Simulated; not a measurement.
Level of theory: DFT PBE, scalar-relativistic, plane waves, PAW. All cells share a 420 eV cutoff and Γ-centred k meshes spaced at most about 0.3 Å⁻¹ (about 0.25 or finer for metals, 2π included). Spin is collinear in cells that carry moments; the others ran without spin or lost their moments.

Each guess is relaxed in cell and atoms at zero pressure, on a coarse mesh first where it starts far from rest and then on a converged one. The steps can't lower the symmetry of the start, but it can rise. Energies are static (0 K, no zero-point motion).

Two unrelaxed guesses for W₂Br₃:

A.

```yaml
crystal:
  lattice:
    - [4.05075, 2.33870, 3.22714]
    - [-4.05075, 2.33870, 3.22714]
    - [0.00000, -4.67741, 3.22714]
  atoms:
    - { symbol: W, position: [0.81876, 0.81876, 0.81876] }
    - { symbol: W, position: [0.18124, 0.18124, 0.18124] }
    - { symbol: Br, position: [0.00000, 0.50000, 0.00000] }
    - { symbol: Br, position: [0.00000, 0.00000, 0.50000] }
    - { symbol: Br, position: [0.50000, 0.00000, 0.00000] }
```

B.

```yaml
crystal:
  lattice:
    - [5.35309, 0.00000, 0.00000]
    - [0.00000, 5.35309, 0.00000]
    - [0.00000, 0.00000, 5.35309]
  atoms:
    - { symbol: W, position: [0.50000, 0.50000, 0.50000] }
    - { symbol: W, position: [0.00000, 0.00000, 0.00000] }
    - { symbol: Br, position: [0.50000, 0.00000, 0.00000] }
    - { symbol: Br, position: [0.00000, 0.50000, 0.00000] }
    - { symbol: Br, position: [0.00000, 0.00000, 0.50000] }
```

Problem. Which guess leads to the lower structure, and by how much?

Solution. A ends lower, by 0.97 eV/atom. A: R-3m at 36.7 Å³/atom → R-3m at 45.2 Å³/atom; B: Pm-3m at 30.7 Å³/atom → Pm-3m at 28.9 Å³/atom. Counting Br atoms around W (those within 1.25 times the shortest such distance or 1.15 times the sum of covalent radii, 1.27 where that leaves under three; the shortest distance is added where it exceeds 1.18 times the sum of covalent radii; a slash parts the counts of unlike sites), the end of A has W 3 and the end of B has W 6/12 from 3.7 Å. End of A. Conventional cell: a = 8.439 Å, c = 11.003 Å. W has 1 W at 2.22 Å and 3 Br at 2.54 Å; around Br lie 2 W at 2.54 Å. End of B. Conventional cell: a = 5.245 Å. W on its first site is surrounded by 12 Br at 3.71 Å; W on its second site has 6 Br at 2.62 Å; Br has 2 W at 2.62 Å, 4 W at 3.71 Å and 8 Br at 3.71 Å.

Cells without such a test can be saddle points. Shaken at random and relaxed again, the end of A falls into a cell with space group C2 (No. 5), 0.47 eV/atom lower and the lowest form computed, so it is a saddle point or a shallow minimum. Even the lowest of the cells shown lies +0.65 eV/atom against the elements. Spin–orbit coupling, which can matter for W, is left out. In R-3m an odd number of electrons in the primitive cell allows no gap without spin; a larger cell or a magnetic state could open one. A magnetic state wasn't ruled out in cells without spin, among them R-3m. The magnetic state reached may not be the lowest. Some types were kept out of the candidates beforehand, so the set may lack a known form.
